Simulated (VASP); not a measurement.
CrF2:

```
Cr F
1.0
     2.68209   -1.64417    0.00000
     2.68209    1.64417    0.00000
    -0.00264    0.00000    3.78231
Cr F
1 2
Cartesian
  0.0000 0.0000 0.0000
  3.6893 0.0000 1.0927
  1.6723 0.0000 2.6896
```

The cell comes from a database or a generator and needn't be the stable form of this composition.

Base run:

```yaml
Program: VASP 6.6.1
Functional: PBEsol
Potentials_or_basis: VASP PAW PBE potentials, release 64 (Cr_pv, F)
Cutoff: 520 eV
k_mesh: 7 × 7 × 5
Occupations: gaussian, width 0.05 eV
Spin: collinear spin, random start
Starting_moments: "[1.47, 0.0, 0.0] μB"
Hubbard_terms: Cr d U = 7 eV
```

Its results: band gap on the k mesh 2.70 eV, indirect (least direct gap 3.17 eV); pressure 8.2 GPa; net moment 4.00 μB per cell; site moments Cr +3.83; F +0.01 μB; largest force 1.292 eV/Å.

Problem. The run is repeated on the same cell with these changes: hubbard terms from Cr d U = 7 eV to Cr d U = 2 eV; moments at the start from [1.47, 0.0, 0.0] to [-2.34, 0.0, 0.0]. What comes out?

Solution. Band gap on the k mesh 0.66 eV, indirect (least direct gap 1.00 eV); pressure 3.6 GPa; net moment -4.00 μB per cell; site moments Cr -3.73; F -0.02 μB; largest force 1.470 eV/Å.

Caveats: the PAW data sets were made with another functional, which shifts forces and pressure a little; an odd mesh through Γ misses points on the zone boundary, where band edges often lie; a cell with one magnetic atom can't hold antiferromagnetic order, which such compounds often take.

Cost: of two timed runs behind this (PBEsol+U single point; inputs of 3 atoms), the shorter took 3.1 min of wall time and the longer 3.3 min, on one MPI rank of AMD EPYC 7R43 (Zen 3). Launch command: `mpirun -np 1 vasp_std > vasp.out`. The hosts were shared, so the times are rough.
